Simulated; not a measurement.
**Relaxing iron (fcc)**

These are results of DFT, BLYP, plane waves (420 eV) with PAW, scalar-relativistic, not measurements. (PAW data from PBE, frozen cores regenerated.)

k-point mesh 12×12×9, Fermi-Dirac smearing 0.05 eV, starting moments 2.50, -2.50 μB. Cell and atoms relax.

Starting structure:

```yaml
crystal:
  lattice:
    - [2.5537611755, 0.0, 0.0]
    - [0.0, 2.5537611755, 0.0]
    - [0.0, 0.0, 3.6115636895]
  atoms:
    - { symbol: Fe, position: [0.0, 0.0, 0.0], spin: 2.5 }
    - { symbol: Fe, position: [0.5, 0.5, 0.5], spin: -2.5 }
hamiltonian:
  xc: blyp
  pseudopotentials:
    kind: paw
    paw:
      Fe: "pseudopotentials/Fe.paw"
basis:
  ecutwfc: 420
  fft_grid_basis: typed
kpoints:
  mp_grid: { grid: [12, 12, 9], shift: [0, 0, 0] }
magnetization:
  spin_polarized: true
scf:
  occupations: { method: fermi_dirac, width: 0.05 }
relax:
  max_steps: 60
  f_tol: 0.01
  cell: {}
```

Task: What cell does the relaxation end in?

Result: I4/mmm (spin ignored) with a = 2.452 Å, c = 3.760 Å (c/a = 1.533); 11.30 Å³ per atom against 11.78 at the start (-4.0 %).

The cell has left the fcc structure type; it ends in I4/mmm.

Task: How much energy does the relaxation gain?

Result: 45.2 meV per atom.

Path of the relaxation (the plane waves are chosen anew near the end, which can shift the energy a little):

| step | E − E(final) (meV/atom) | V (Å³/atom) | P (GPa) | max force (eV/Å) |
| --- | --- | --- | --- | --- |
| 0 | 45.17 | 11.777 | -8.15 | 0.000 |
| 1 | 7.02 | 11.440 | -3.18 | 0.000 |
| 2 | 0.55 | 11.223 | 1.41 | 0.000 |
| 3 | 0.00 | 11.296 | 0.02 | 0.000 |
| 4 | 0.00 | 11.295 | 0.00 | 0.000 |
| 5 | 0.01 | 11.295 | 0.03 | 0.000 |
| 6 | 0.01 | 11.300 | 0.00 | 0.000 |
| 7 | 0.00 | 11.300 | 0.01 | 0.000 |

Task: Which magnetic state does it end in?

Result: antiferromagnetic, largest moment 1.64 μB in the atomic sphere; moments 1.64, -1.64 μB.

Cost: the BLYP relaxation behind this (2 atoms in its input) took 26 s (wall time) on 2 threads of Intel Xeon 6975P-C (Granite Rapids). The host was shared, and the program was a development build.
